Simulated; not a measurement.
The calculation used an electronic-structure code, DFT PBE, scalar-relativistic, plane waves, PAW. Settings: cutoff 420 eV, Γ-centred meshes spaced at most about 0.3 Å⁻¹, and about 0.25 Å⁻¹ or finer for metals (2π included), Gaussian smearing. No spin polarisation.

Temperature and zero-point effects are left out.

**Question.** Order these relaxed structures of GaSbTe4 by energy, lowest first, with the energy over the lowest of them.
A.

Space group P4/mmm (No. 123). a = 5.778 Å, b = 5.778 Å, c = 11.233 Å, α = 90.00°, β = 90.00°, γ = 90.00°
```
atom  site  symmetry       x       y       z
  Ga    1a     4/mmm  0.0000  0.0000  0.0000
  Sb    1b     4/mmm  0.0000  0.0000  0.5000
  Te    2e      mmm. 0.5000  0.0000  0.5000
  Te    2g       4mm  0.0000  0.0000  0.2181
```

B.

Space group P-6m2 (No. 187). a = 6.450 Å, b = 6.450 Å, c = 5.424 Å, α = 90.00°, β = 90.00°, γ = 120.00°
```csv
atom,site,symmetry,x,y,z
Ga,1a,-6m2,0.0000,0.0000,0.0000
Sb,1c,-6m2,0.3333,0.6667,0.0000
Te,1e,-6m2,0.6667,0.3333,0.0000
Te,3k,mm2,0.0038,0.5019,0.5000
```

**Answer.** B (0 meV/atom), A (163 meV/atom). Both come from invented guesses. The lowest form computed isn't among them: it has space group P4/mmm (No. 123), 33.5 Å³/atom and lies 242 meV/atom below the best shown. Even the lowest of the cells shown lies +0.37 eV/atom against the elements.

Spin–orbit coupling, which can matter for Sb and Te, is left out. Cells relaxed within their symmetry can be saddle points. Some structure types and database cells were kept out of the candidates from the start, so a known form may be missing.
